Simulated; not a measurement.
The system is TiTe.

```
Ti Te
1.0
     0.00000    3.31060    3.31060
     3.31060    0.00000    3.31060
     3.31060    3.31060    0.00000
Ti Te
1 1
Direct
  0.00000 0.00000 0.00000
  0.25000 0.25000 0.25000
```

The cell comes from a database or a generator and needn't be the stable form of this composition.

| Quantity | Value |
| --- | --- |
| Program | unnamed code |
| Task | relaxation of cell and atoms |
| Functional | r2SCAN |
| Potentials or basis | built-in PAW |
| Cutoff | 500 eV (not typed: the program's choice for these potentials) |
| k mesh | 7 × 7 × 7 |
| Occupations | fermi-dirac, width 0.05 eV |
| Spin | no spin polarisation |

At the start: volume 36.28 Å³/atom.

Problem. How do energy, volume and symmetry change on relaxing?

Solution. It ends after 5 steps and the volume is 30.18 Å³/atom (-16.8 %); space group F-43m (No. 216, to 0.05 Å).

Step by step:
```
step  energy change (eV)  largest force (eV/Å)  volume (Å³)
   1              0.0000                0.0000        72.57
   2             -0.3111                0.0000        62.46
   3             -0.3226                0.0000        59.56
   4             -0.3242                0.0000        60.36
   5             -0.3225                0.0000        60.36
```

Final structure:
```
Ti Te
1.0
     0.00000    3.11350    3.11350
     3.11350    0.00000    3.11350
     3.11350    3.11350    0.00000
Ti Te
1 1
Direct
  0.00000 0.00000 0.00000
  0.25000 0.25000 0.25000
```

Caveat: the volume moved by over 15 %; the plane-wave basis is chosen anew once the cell has moved, so the energies of steps on either side of that aren't comparable; the PAW data sets come from PBE, with cores solved anew for the run's functional, which leaves a small shift of forces and pressure.

The r2SCAN cell relaxation behind this (2 atoms in its input) took 19 s on 2 threads of Arm Neoverse V2, with a peak memory of 0.56 GiB. Command: `dft run input.yaml --threads 2 --pin off --max-ram 5632MiB --backend cpu --events-out ev --progress --plain --runs-dir out`. The host was shared, so the time is rough. The program was a development build.
